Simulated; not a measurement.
# KBr: a single-point run

Wanted: a converged single-point run for KBr, and a check of what comes out. The structure is shown as the input types it. The cell is built on a prototype (NiAs type) and needn't be the phase found in nature.

Program: an electronic-structure code. Level of theory: density functional or hybrid calculation with the settings of its input, plane waves (as first typed). These are calculated values, not measurements.

2 further runs of the same task are left out: 2 that didn't finish.

**1. The starting structure**

It takes space group P6_3/mmc (No. 194, hexagonal). The conventional cell has a = 4.559 Å, b = 4.559 Å, c = 8.020 Å, α = 90.00°, β = 90.00°, γ = 120.00°. K (site symmetry -3m) has 6 Br at 3.31 Å as nearest neighbours. Br (site symmetry -6m2) has 6 K at 3.31 Å as nearest neighbours.

As a file:

```cif
data_structure
_symmetry_space_group_name_H-M 'P 1'
_symmetry_Int_Tables_number 1
_cell_length_a 4.5593
_cell_length_b 4.5593
_cell_length_c 8.0201
_cell_angle_alpha 90.000
_cell_angle_beta 90.000
_cell_angle_gamma 120.000
_cell_volume 144.38
loop_
_atom_site_label
_atom_site_type_symbol
_atom_site_fract_x
_atom_site_fract_y
_atom_site_fract_z
_atom_site_occupancy
K1 K 0.00000 0.00000 0.00000 1
K2 K 0.00000 0.00000 0.50000 1
Br1 Br 0.33333 0.66667 0.25000 1
Br2 Br 0.66667 0.33333 0.75000 1
```

**2. Running it**

The input, input.yaml:

```yaml
crystal:
  lattice:
    - [4.5592982998, 0.0, 0.0]
    - [-2.2796491499, 3.9484681511, 0.0]
    - [0.0, 0.0, 8.020064766]
  atoms:
    - { symbol: K, position: [0.0, 0.0, 0.0] }
    - { symbol: K, position: [0.0, 0.0, 0.5] }
    - { symbol: Br, position: [0.3333333333, 0.6666666667, 0.25] }
    - { symbol: Br, position: [0.6666666667, 0.3333333333, 0.75] }
kpoints:
  mp_grid: { grid: [6, 6, 2] }
hamiltonian:
  xc: pbe
scf:
  occupations: { method: fixed }
  n_extra_bands: 5
  mixing: { beta: 0.005 }
  max_iter: 87
output:
  forces: true
  stress: true
  eigenvalues: true
```

On the command line:

```bash
dft run input.yaml --threads 4 --pin off --max-ram 3686MiB --backend cpu --events-out ev --progress --plain --runs-dir out
```

What happens when this is run?

This run ends as converged. That alone doesn't make the input a sound one.

The suspect setting: scf.mixing.beta is 0.005. What could go wrong: mixing too weak. Here it converged all the same; such a setting changes the road, not the converged state.

To check: delete scf.mixing.beta (the default then holds).

Of two timed runs behind this (inputs of 4 atoms), the shorter took 0.87 s of wall time and the longer 1.1 s, on 4 threads of Arm Neoverse V2. Among them: PBE single point, 0.87 s. The hosts were shared with other jobs. The program was a development build.
